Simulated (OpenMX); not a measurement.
## GaAs in OpenMX: the effect of volume scale

GaAs:

```xyz
2
Lattice="5.2287 0.0000 0.0000 0.0000 2.3519 1.9905 0.0000 -2.3519 1.9905" Properties=species:S:1:pos:R:3 pbc="T T T"
Ga    0.0000    0.0000    0.5494
As    0.0000    0.0000    2.7640
```

The cell was built by a generator and needn't be a form met in nature.

Alike in all runs:

- Program: OpenMX 3.8.5
- Task: single point
- Functional: PBE
- Potentials or basis: OpenMX 2013 PBE set, Ga7.0-s3p2d2, As7.0-s3p2d2, grid cutoff 500 Ry
- k mesh: 5 × 7 × 7
- Occupations: fermi-dirac, width 0.05 eV
- Spin: no spin polarisation

```tsv
volume scale	pressure (GPa)	largest force (eV/Å)
0.88	67.4	18.20
0.92	57.1	16.59
0.96	48.5	15.23
1	?	?
1.04	35.3	12.88
1.08	30.3	11.89
```

Q: What does the run with volume scale 1 give?

A: Pressure 41.4 GPa; largest force 14.00 eV/Å.

Worked out: A parabola through the other rows of the pressure, of slope -168 GPa per unit of volume scale there, gives 41.1 GPa, against the run's 41.4. A parabola through the other rows of the largest force, of slope -29.5 eV/Å per unit of volume scale there, gives 13.96 eV/Å, against the run's 14.00.

Caveats: the basis of atomic orbitals isn't converged, which shifts pressures, moduli and gaps; forces of over 1 eV/Å show positions far from the minimum, so gaps and moduli don't describe the material at rest; this functional lacks dispersion, which binds the layers, so the pressure and a relaxed spacing across them are unreliable (some runs); the cell as given lies far from equilibrium (some runs).

Time and hardware: 6 timed runs behind this (PBE single point; inputs of 2 atoms) needed 64 to 79 s of wall time each (median 70 s), on one thread of Arm Neoverse V1. Launch command: `openmx GaAs.dat -nt 1 > GaAs.std`. The hosts were shared with other jobs, which can slow a run.
